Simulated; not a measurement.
Mg₂SO as one 4-atom ordering (P3m1) on the wurtzite lattice at its r2SCAN geometry, run in a plane-wave code at 2 levels of theory. Values at 0 K without nuclear motion; spin polarisation is off, and the phase may be a hypothetical one.

The HSE06 input:
```yaml
crystal:
  lattice:
    - [3.6271708443, 0.0, 0.0]
    - [-1.8135854222, 3.1412220951, 0.0]
    - [0.0, 0.0, 5.9229709311]
  atoms:
    - { symbol: O, position: [0.6666666667, 0.3333333333, -0.0001401517] }
    - { symbol: S, position: [0.3333333333, 0.6666666667, 0.4966184829] }
    - { symbol: Mg, position: [0.6666666667, 0.3333333333, 0.6701691253] }
    - { symbol: Mg, position: [0.3333333333, 0.6666666667, 0.0833525435] }
kpoints:
  mp_grid: { grid: [6, 6, 4] }
  band_path:
    path:
      - [0.0, 0.0, 0.0]
      - [0.5, 0.0, 0.0]
      - [0.3333333333, 0.3333333333, 0.0]
      - [0.0, 0.0, 0.5]
      - [0.5, 0.0, 0.5]
      - [0.3333333333, 0.3333333333, 0.5]
    npoints: 1
hamiltonian:
  xc: hse06
scf:
  occupations: { method: fixed }
  n_extra_bands: 5
output:
  forces: true
  stress: true
  eigenvalues: true
```

Main results, then, where recorded, the levels near the gap in eV from the Fermi energy (columns number the bands from 0), one row a point of the path (Γ, M, K, A, L, H):
```
Crystal: 4 atoms, lattice volume = 67.485 Å³
Symmetry: 6 space group operations
Space group: P3m1 (ITA 156)
```
```
Basis set: ecut = 420 eV, 1315 PW (Γ)
k-points: 24 of 144 (time reversal used)
Exchange kernel: α = 0.2500, screened, ω = 0.2079 Å⁻¹, Wigner–Seitz truncation, v(0) = 1046.2960 eV·Å³, q-mesh 6×6×4
hybrid outer 1: dexx = +6.775e-3 eV, tail = 6.02e-5 eV
hybrid outer 2: dexx = +1.904e-7 eV, tail = 2.51e-8 eV, Δε = 1.63e-3 eV, ΔF = 2.81e-3 eV/Å
hybrid SCF converged: 2 outer / 11 inner (+3 warm-up)
Free energy (F): -5323.052698 eV
Fermi energy:    4.199181 eV
--- Forces (eV/Å), atoms counted from 1 ---
  atom   1  O       0.00000      0.00000    -0.03174
  atom   2  S       0.00000      0.00000      0.00013
  atom   3  Mg      0.00000      0.00000      0.03938
  atom   4  Mg      0.00000      0.00000    -0.00768
--- Stress (GPa, compression-positive) ---
       -0.113424       0.000000       0.000000
        0.000000      -0.113424       0.000000
        0.000000       0.000000       0.001324
  P = ⅓ Tr σ = -0.0752 GPa (-0.752 kbar)
```
```tsv
band_12	band_13	band_14	band_15	band_16	band_17	band_18
-2.483	-1.446	0.000	0.000	2.662	7.265	9.807
-3.207	-2.827	-1.976	-0.783	5.782	6.314	6.920
-3.054	-2.866	-2.442	-2.063	5.950	7.229	7.743
-2.475	-2.475	-0.014	-0.014	4.681	6.633	7.798
-2.782	-2.417	-1.691	-0.872	5.007	6.305	7.572
-3.674	-2.805	-1.969	-1.417	6.195	7.165	7.360
```

With HSE06 the gap is 2.66 eV and direct, at Γ.

PBE0. Against the first input these blocks differ (the band path and keys that only write files left aside):
```yaml
hamiltonian:
  xc: pbe0
```

```
Basis set: ecut = 420 eV, 1315 PW (Γ)
k-points: 24 of 144 (time reversal used)
hybrid outer 1: dexx = +9.552e-3 eV, tail = 8.11e-5 eV
hybrid outer 2: dexx = +3.937e-7 eV, tail = 3.16e-8 eV, Δε = 2.18e-3 eV, ΔF = 2.90e-3 eV/Å
hybrid SCF converged: 2 outer / 12 inner (+3 warm-up)
Free energy (F): -5323.657536 eV
Fermi energy:    3.817256 eV
--- Forces (eV/Å), atoms counted from 1 ---
  atom   1  O       0.00000      0.00000    -0.03408
  atom   2  S       0.00000      0.00000      0.00312
  atom   3  Mg      0.00000      0.00000      0.03269
  atom   4  Mg      0.00000      0.00000    -0.00175
--- Stress (GPa, compression-positive) ---
       -0.145737       0.000000       0.000000
        0.000000      -0.145737       0.000000
        0.000000       0.000000      -0.037648
  P = ⅓ Tr σ = -0.1097 GPa (-1.097 kbar)
```
```tsv
band_12	band_13	band_14	band_15	band_16	band_17	band_18
-2.502	-1.450	0.000	0.000	3.355	7.994	10.550
-3.242	-2.853	-1.994	-0.790	6.508	7.049	7.656
-3.086	-2.902	-2.471	-2.080	6.669	7.984	8.470
-2.496	-2.496	-0.015	-0.015	5.409	7.359	8.547
-2.809	-2.443	-1.703	-0.880	5.725	7.030	8.320
-3.716	-2.844	-1.991	-1.425	6.923	7.906	8.107
```

PBE0 gives a direct gap of 3.35 eV at Γ. The mean stress, -0.1 GPa, is small, and the program warns that its thresholds are loose for a hybrid's stress.

Totals of different functionals can't be compared.

The meshes of the hybrids are coarse, so their gaps aren't converged to the digits shown.

Wall time of the runs with 4 atoms in the input: PBE band structure, 7.5 s; PBE relaxation, 36 s; r2SCAN relaxation, 40 s; HSE06 single point, 68 s; PBE0 single point, 69 s. They ran on 2 threads (processor not recorded). This isn't a like-for-like benchmark. The program was a development build.
